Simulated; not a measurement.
# How the conductance of Ti/MgO/TiB2 changes with thickness, part 3 of 6

Wanted: T(E), the conductance and its decay constant for Ti/MgO/TiB2. The lower electrode is Ti hcp(0001), the upper one TiB2 AlB2(0001); the barrier is MgO rock salt(111) (Mg and Mg faces). In the first transport cell, after relaxation, the nearest pair of electrode and barrier is Ti–Mg at 3.08 Å, at a slant, at the lower face and B–Mg at 2.19 Å, along the normal, at the upper one. All share a net of side 2.93 Å, which strains the lower electrode by +0.0 %, the upper one by -3.3 % and the barrier by -2.5 %, against typed lattice constants near PBE's. The first steps treat the bulk electrodes alone.

PBE DFT, plane waves, PAW files (the session's first sound run).

So far. Step 4 (Relaxing the interfaces): The largest force component on a free atom ends at 0.0091 eV/Å. At one or more of this run's solves the program warned of density in the dipole ramp over its bound, where dipole, forces and levels can be off.

**5. Transmission over a wide range of energy**

This step: PBE DFT, plane waves, PAW files; ballistic transmission by layer matching between semi-infinite leads.

System of this step: Ti/MgO/TiB2. The cell holds 41 atoms: 18 Ti, 4 Mg, 3 O and 16 B. Its edges and angles: a = 2.930 Å, b = 2.930 Å, c = 72.298 Å, α = 90.0°, β = 90.0°, γ = 120.0°. Regions: left electrode, 11 atoms (11 Ti); barrier, 7 atoms (4 Mg and 3 O); right electrode, 23 atoms (16 B and 7 Ti). Vacuum lies along c.

The relaxed core is set between ideal electrode layers (this cell holds 7 atomic planes between the electrodes; where that differs from the relaxed slab, whole periods were copied in or cut out without a new relaxation), which the solver continues as semi-infinite leads. A wide energy window on a coarse mesh (18×18) shows where the Fermi level lies against the barrier's bands; the projected density of states shows how far the metals' states reach in.

Input file input.yaml:

```yaml
crystal:
  lattice:
    - [2.93, 0.0, 0.0]
    - [-1.465, 2.5374544331, 0.0]
    - [0.0, 0.0, 72.2980435335]
  atoms:
    - { symbol: Ti, position: [0.33333333, 0.66666667, 0.0968214305] }
    - { symbol: Ti, position: [0.0, 0.0, 0.1290968344] }
    - { symbol: Ti, position: [0.33333333, 0.66666667, 0.1613722383] }
    - { symbol: Ti, position: [0.0, 0.0, 0.1936476422] }
    - { symbol: Ti, position: [0.33333333, 0.66666667, 0.225923046] }
    - { symbol: Ti, position: [0.0, 0.0, 0.2581984499] }
    - { symbol: Ti, position: [0.33333333, 0.66666667, 0.2904738538] }
    - { symbol: Ti, position: [0.0, 0.0, 0.3227492577] }
    - { symbol: Ti, position: [0.33333333, 0.66666667, 0.3550246615] }
    - { symbol: Ti, position: [0.0, 0.0, 0.3873000654] }
    - { symbol: Ti, position: [0.33333333, 0.66666667, 0.4184480316] }
    - { symbol: Mg, position: [0.66666667, 0.33333333, 0.4540728128] }
    - { symbol: O, position: [0.0, 0.0, 0.4723438223] }
    - { symbol: Mg, position: [0.33333333, 0.66666667, 0.4889079098] }
    - { symbol: O, position: [0.66666667, 0.33333333, 0.5065876789] }
    - { symbol: Mg, position: [0.0, 0.0, 0.523188581] }
    - { symbol: O, position: [0.33333333, 0.66666667, 0.5408282247] }
    - { symbol: Mg, position: [0.66666667, 0.33333333, 0.5574812885] }
    - { symbol: B, position: [0.66666667, 0.33333333, 0.5877164685] }
    - { symbol: B, position: [0.0, 0.0, 0.5855505681] }
    - { symbol: Ti, position: [0.33333333, 0.66666667, 0.6087632737] }
    - { symbol: B, position: [0.66666667, 0.33333333, 0.6314106041] }
    - { symbol: B, position: [0.0, 0.0, 0.6314106041] }
    - { symbol: Ti, position: [0.33333333, 0.66666667, 0.6540579346] }
    - { symbol: B, position: [0.66666667, 0.33333333, 0.676705265] }
    - { symbol: B, position: [0.0, 0.0, 0.676705265] }
    - { symbol: Ti, position: [0.33333333, 0.66666667, 0.6993525954] }
    - { symbol: B, position: [0.66666667, 0.33333333, 0.7219999259] }
    - { symbol: B, position: [0.0, 0.0, 0.7219999259] }
    - { symbol: Ti, position: [0.33333333, 0.66666667, 0.7446472563] }
    - { symbol: B, position: [0.66666667, 0.33333333, 0.7672945868] }
    - { symbol: B, position: [0.0, 0.0, 0.7672945868] }
    - { symbol: Ti, position: [0.33333333, 0.66666667, 0.7899419172] }
    - { symbol: B, position: [0.66666667, 0.33333333, 0.8125892477] }
    - { symbol: B, position: [0.0, 0.0, 0.8125892477] }
    - { symbol: Ti, position: [0.33333333, 0.66666667, 0.8352365781] }
    - { symbol: B, position: [0.66666667, 0.33333333, 0.8578839086] }
    - { symbol: B, position: [0.0, 0.0, 0.8578839086] }
    - { symbol: Ti, position: [0.33333333, 0.66666667, 0.880531239] }
    - { symbol: B, position: [0.66666667, 0.33333333, 0.9031785695] }
    - { symbol: B, position: [0.0, 0.0, 0.9031785695] }
kpoints:
  mp_grid: { grid: [12, 12, 1] }
scf:
  occupations: { method: fermi_dirac, width: 0.1 }
  max_iter: 150
hamiltonian:
  xc: pbe
output:
  transmission:
    kmesh: [18, 18]
    e_range: [-2, 3]
    de: 0.1
    leads: [[4, 6], [29, 32]]
  dos: { projected: true, e_range: [-6, 5], de: 0.05 }
  write_potential: true
  write_density: true
  volumetric_format: npy
  elf: true
```

The run is started by

```bash
$ dft run input.yaml --threads 4 --pin off --max-ram 18432MiB --backend cpu --events-out ev --progress --plain --runs-dir out
```

Numbers of over 12 decimals in the logs are rounded to 6 here.

The program printed:

```text
[...]
Crystal: 41 atoms, lattice volume = 537.517 Å³
Basis set: ecut = 420 eV, 10393 PW (Γ)
Bands: 202, of which v1, the nominal top of the filled ones, is band 161 counted from 1 (160 counted from 0)
Symmetry: 6 space group operations
[...]
k-points: 19 of 144 (time reversal used)
[...]
SCF iter   1: F=—  HF=-56914.784089 eV  |F-HF|=—  |Δ(HF+E_count)|=         —  Δρ=2.69e-2  dr2=8.20e2  ethr=1.77e-3  ⟨swp⟩=9.9  Hψ=19647  notcnv=0
[...]
SCF iter  13: F=-56912.959655 eV  HF=-56912.959655 eV  |F-HF|=1.94e-8  |Δ(HF+E_count)|=   1.15e-8  Δρ=1.36e-6  dr2=2.78e-8  ethr=3.11e-11  ⟨swp⟩=12.1  Hψ=11547  notcnv=0
SCF 1 converged in 13 iterations: F = -56912.959655 eV  dr2 = 2.78e-8
[...]
transmission: 214 of 2109 steps passed
transmission: 426 of 2109 steps passed
[...]
transmission: 2109 of 2109 steps passed
WARN: The output density's exchange-correlation potential varies sharply where the density is thin. Do not read a vacuum level from v_tot or v_xc, or from such a field of the output density. On a cell that repeats whose density bears no net charge and no dipole along the vacuum's axis use v_es (v_loc + v_h of the components); under efield.dipole_correction with no amplitude use v_es + v_field, which holds any externa [...]
SCF converged after 13 iterations
Free energy (F): -56912.959655 eV
[...]
Internal energy: -56912.331854 eV  (E = F + TS)
E sigma→0 (E₀):  -56912.645754 eV
Entropy (-TS):   -0.627801 eV (-15.312 meV/atom)
Fermi energy:    10.690666 eV
[...]
--- Band table (eV; the first three rows and the last of 19) ---
  k-point 0: bands = [... 157 lower, 11.1912, 11.1912, 11.2786, 11.3491, 11.3509, 11.3509, 11.3579, 11.3579, ... 37 higher]
  k-point 1: bands = [... 157 lower, 11.1397, 11.1661, 11.1742, 11.2008, 11.2316, 11.2938, 11.3307, 11.3735, ... 37 higher]
  k-point 2: bands = [... 157 lower, 10.7248, 10.7630, 10.8234, 10.9073, 11.0462, 11.0667, 11.0749, 11.2208, ... 37 higher]
  k-point 18: bands = [... 157 lower, 9.7948, 10.0093, 10.2448, 10.4047, 10.5113, 10.5477, 10.5865, 10.6741, ... 37 higher]
--- Transmission ---
  basis      : 61 plane waves across, 57 finite elements along
  points     : 37, standing for a mesh of 18 x 18
  energies   : 51 from -2.000000 to 3.000000 eV about the Fermi level, 0.100000 eV apart; the leads are filled to 0.000000 eV, and channels, transmission and decay are at 0.000000 eV
  crystal 0  : Ti2, at the sites [4, 6], period 4.6669 Å, over 23.33 Å; its Hamiltonian steps by up to 53.1 meV: too much for a lead, lay more layers or, if its atoms are ordered, name the step of that order
    offset         : up to 0.0000 Å between an atom of the period and one for which it stands
    channels       : 5.925926e-1 a spin
    conductance    : none, the energies end too early or step too widely for 300 K: set another output.transmission.e_range or a lower de, or, where they end at an eighth of basis.ecutwfc, a higher one
    slowest decay  : 0.0283 /Å at (0.2222, 0.2222)
  crystal 1  : B2Ti1, at the sites [29, 32], period 3.2747 Å, over 22.92 Å; its Hamiltonian steps by up to 32.0 meV: too much for a lead, lay more layers or, if its atoms are ordered, name the step of that order
[...]
channels       : 2.623457e-1 a spin
[...]
slowest decay  : 0.0626 /Å at (0.2222, 0.1667)
  junction   : crystal 0 to crystal 1, 18.20 to 52.08 Å
    transmission   : 1.460482e-4 a spin
[...]
```

Run time: 4.5 min. Hardware: 4 threads of Arm Neoverse V1, shared host; peak memory 3.7 GiB; 18 min of CPU time.

In the SCF lines HF is the Harris–Foulkes energy and dr2 the Hartree energy of the density residual, in eV; the loop may stop once dr2 is under the threshold and the program's other checks hold. Hψ counts applications of the Hamiltonian.

This step gave:

- free energy: -56912.9597 eV
- Fermi energy: 10.69 eV
- level to which the leads are filled: 0 eV from the Fermi level
- transmission at the Fermi level (a spin, zone mean): 1.46e-4
- channels of the lower lead: 0.5926
- channels of the upper lead: 0.2623
- potential step in the lower lead: 53.1 meV
- potential step in the upper lead: 32 meV

One spin. The transmission, zone mean by energy, zero at the Fermi level:

| energy (eV) | transmission, zone mean |
| --- | --- |
| -2.00 | 2.2e-5 |
| -1.80 | 1.0e-5 |
| -1.70 | 7.3e-6 |
| -1.50 | 4.6e-6 |
| -1.30 | 8.7e-6 |
| -1.10 | 1.4e-6 |
| -1.00 | 8.1e-7 |
| -0.80 | 2.8e-6 |
| -0.60 | 6.9e-6 |
| -0.40 | 2.0e-5 |
| -0.30 | 3.7e-5 |
| -0.10 | 9.3e-5 |
| 0.00 | 1.5e-4 |
| 0.10 | 1.6e-4 |
| 0.20 | 1.9e-4 |
| 0.40 | 8.4e-5 |
| 0.60 | 3.6e-4 |
| 0.80 | 4.2e-4 |
| 0.90 | 7.1e-4 |
| 1.10 | 0.00144 |
| 1.20 | 0.00983 |
| 1.30 | 0.00180 |
| 1.40 | 3.5e-4 |
| 1.60 | 0.00975 |
| 1.80 | 0.0228 |
| 1.90 | 0.0388 |
| 2.00 | 0.0216 |
| 2.10 | 0.0199 |
| 2.30 | 0.0421 |
| 2.50 | 0.0601 |
| 2.70 | 0.0791 |
| 2.80 | 0.0870 |
| 3.00 | 0.0830 |

One spin. The open channels, zone mean by energy, zero at the Fermi level:

| energy (eV) | lower lead | upper lead |
| --- | --- | --- |
| -2.00 | 0.741 | 0.769 |
| -1.80 | 0.657 | 0.806 |
| -1.70 | 0.694 | 0.824 |
| -1.50 | 0.571 | 0.731 |
| -1.30 | 0.694 | 0.806 |
| -1.10 | 0.855 | 0.731 |
| -1.00 | 1.10 | 0.602 |
| -0.80 | 1.47 | 0.528 |
| -0.60 | 1.36 | 0.472 |
| -0.40 | 0.593 | 0.194 |
| -0.30 | 0.481 | 0.262 |
| -0.10 | 0.586 | 0.225 |
| 0.00 | 0.593 | 0.262 |
| 0.10 | 0.833 | 0.207 |
| 0.20 | 0.944 | 0.417 |
| 0.40 | 1.27 | 0.509 |
| 0.60 | 1.35 | 0.830 |
| 0.80 | 1.26 | 0.867 |
| 0.90 | 1.19 | 0.978 |
| 1.10 | 1.06 | 1.07 |
| 1.30 | 1.14 | 1.33 |
| 1.40 | 1.06 | 1.46 |
| 1.60 | 1.11 | 1.55 |
| 1.80 | 1.10 | 1.57 |
| 2.00 | 1.10 | 1.63 |
| 2.10 | 1.15 | 1.60 |
| 2.30 | 1.06 | 1.40 |
| 2.50 | 1.15 | 1.10 |
| 2.70 | 1.30 | 1.19 |
| 2.80 | 1.21 | 1.28 |
| 3.00 | 1.80 | 1.67 |

Transmission over k1 and k2. At 0.0000 eV from the Fermi level.

Ten even steps from '0' (0.00 × 1e-3) to '9' (3.71 × 1e-3):
```
000000000000000000
000000000000000000
000000000000000000
000000000000000000
000000000000000000
000000000000000000
000000026200000000
000000069960000000
000000029692000000
000000006996000000
000000000262000000
000000000000000000
000000000000000000
000000000000000000
000000000000000000
000000000000000000
000000000000000000
000000000000000000
```
Columns: k1 (b1) from -0.5 to 0.444; rows upwards: k2 (b2) from -0.5 to 0.444.

Open channels of the lower lead over k1 and k2. At 0.0000 eV from the Fermi level.

Ten even steps from '_' (0.00) to '@' (2.00):
```
________________________@@@@@@@@@@__
________________________@@@@@@@@@@@@
__________________________@@@@@@@@@@
@@________________________@@@@@@@@@@
@@____________@@____________@@@@@@@@
____________++++++++____________@@@@
__________@@++@@@@@@++@@____________
____________++@@@@@@@@++____________
____________++@@@@@@@@@@++__________
______________++@@@@@@@@++__________
______________@@++@@@@@@++@@________
__@@@@____________++++++++__________
@@@@@@@@@@____________@@____________
@@@@@@@@@@@@________________________
__@@@@@@@@@@________________________
__@@@@@@@@@@@@______________________
____@@@@@@@@@@______________________
________@@@@______________@@@@______
```
Columns: k1 (b1) from -0.5 to 0.444; rows upwards: k2 (b2) from -0.5 to 0.444.

Open channels of the upper lead over k1 and k2. At 0.0000 eV from the Fermi level.

Ten even steps from '_' (0.00) to '@' (2.00):
```
__________@@____________++______++__
________________________++________++
++__________@@__________++__________
____________________________________
__@@__________@@__________@@________
++____@@________________@@____++++++
__________@@__@@++@@__@@____________
______________++++++++______________
______________@@++++++@@____________
________________++++++++____________
______________@@__@@++@@__@@________
++++++++____@@________________@@____
__________@@__________@@__________@@
____________________________________
++__________++__________@@__________
__++________++______________________
____++______++____________@@________
______++____++__________++____++____
```
Columns: k1 (b1) from -0.5 to 0.444; rows upwards: k2 (b2) from -0.5 to 0.444.

Projected DOS an atom over height of the atomic layer and energy from the Fermi level. Layers: Ti Ti Ti Ti Ti Ti Ti Ti Ti Ti Ti Mg O Mg O Mg O Mg B2 Ti B2 Ti B2 Ti B2 Ti B2 Ti B2 Ti B2 Ti B2; projections on atoms miss part of the total, and the computed bands can run out at the top of the range; a column is the mean of 3 neighbouring layers, the last of those left over.

Ten even steps from '_' (0.00 states/eV) to '@' (2.36 states/eV), each cell a mean:
```
**====::____..==::==..
######==____::--..--..
%%@@@@%%____..::..::__
%%%%%%++______..__..__
%%####++______________
++----::__________..::
++++++==______..____..
####**--____....__..__
======--____......::::
==++++==____..::......
++++++--____..::..::..
--====--____::::..::::
::----::____::....::..
..::::..____::::..::::
......______::------..
____________..::::::..
________..__::..::....
________--__..........
________++::........__
________##::..........
________==::..__..____
________--::____..____
```
Columns: height of the atomic layer (Å) from 9.33 to 63.7 (not evenly spaced); rows upwards: energy from the Fermi level (eV) from -6 to 1.85.

Electrostatic potential energy in the ca plane at fractional y = 1.000, with atoms of Ti and O and Mg and B within 0.2 Å of it. With pseudopotentials it is smooth inside the atoms' cores, unlike the true potential.

Values in eV, 5 rows by 16 columns, each cell a mean:
```
 -4 -13   9   8 -28  -8   9   9   2 -22   9   9 -24   4  10 -15
  8   8   5   9   4   7   8   5  10   7   4   5   6   6   2   7
  6   7   2   9   9   9   6   2  10   8   0   1   7   4  -3   7
  6   5   7   9  -3   4   8   7   9   3   7   7   1   7   6   3
-10 -21  10   7 -37 -14   9  10  -2 -33  10   8 -36   2  10 -24
```
Columns run along c (16.0 Å, from fractional 0.46 to 0.68 of the cell; values clipped at the 3rd and 97th percentile), rows up along a (2.9 Å). Atoms in or near the plane, at fractional coordinates: O at (0.47, 0.00), Mg at (0.52, 0.00), B at (0.59, 0.00), B at (0.63, 0.00), B at (0.68, 0.00).

ELF in the ca plane at fractional y = 1.000, with atoms of Ti and O and Mg and B within 0.2 Å of it. It is the smooth field of the valence electrons, not physical close to the nuclei.

Ten even steps from '0' (0.02) to '9' (0.76), each cell a mean:
```
51000044420001269962257434772158634772158644
20133112203321137888996212588886312588886312
00378620147851003689984111269974111268974111
00389841269961001467773232157762132157762132
00389730168951002578873122258873122258873122
10256301025641015789995211379985211379985211
40011034411111158975577323685577423686577423
61000143420001379950036545860038645760048645
```
Columns run along c (16.0 Å, from fractional 0.49 to 0.71 of the cell), rows up along a (2.9 Å). Atoms in or near the plane, at fractional coordinates: Mg at (0.52, 0.00), B at (0.59, 0.00), B at (0.63, 0.00), B at (0.68, 0.00).

Valence density in the ca plane at fractional y = 1.000, with atoms of Ti and O and Mg and B within 0.2 Å of it. It is the smooth field of the valence electrons, not physical close to the nuclei.

Ten steps, logarithmic in the rise over the least value, from '0' (0 e/Å³) to '9' (25 e/Å³), each cell a mean:
```
11001367641111000000013565310000168720000000
11000145421011100000002343100000024310000000
11100011110011100000000111000111100011110000
22100000000112210000000000000122100012211000
22100001100012210000000000000112100012210000
11100123210011100000001232100011111101100000
11001356631011000000002454200000157510000000
11001477741110000000013676310000179830000000
```
Columns run along c (16.0 Å, from fractional 0.35 to 0.57 of the cell), rows up along a (2.9 Å). Atoms in or near the plane, at fractional coordinates: Ti at (0.39, 0.00), O at (0.47, 0.00), Mg at (0.52, 0.00).

At the Fermi level the transmission is 1.5e-4, as a zone mean for one spin on this coarse mesh. At the Fermi level the layers of this cell's barrier hold from 6.7e-4 to 0.013 states an eV and atom. In the worse lead the potential repeats within 53 meV, which the program flags as too much for a lead, so G carries that doubt.

(Part 3 of 6 ends here.)

[Logs are printed without paths, hosts, clocks, repeated set-up lines and the standing remarks that a program may print on its own settings, such as how far it seeks lower states.]

[Hosts, paths, dates, database ids (printed as entryN), source tags and the programs' standing remarks are cut or masked in the printed files.]
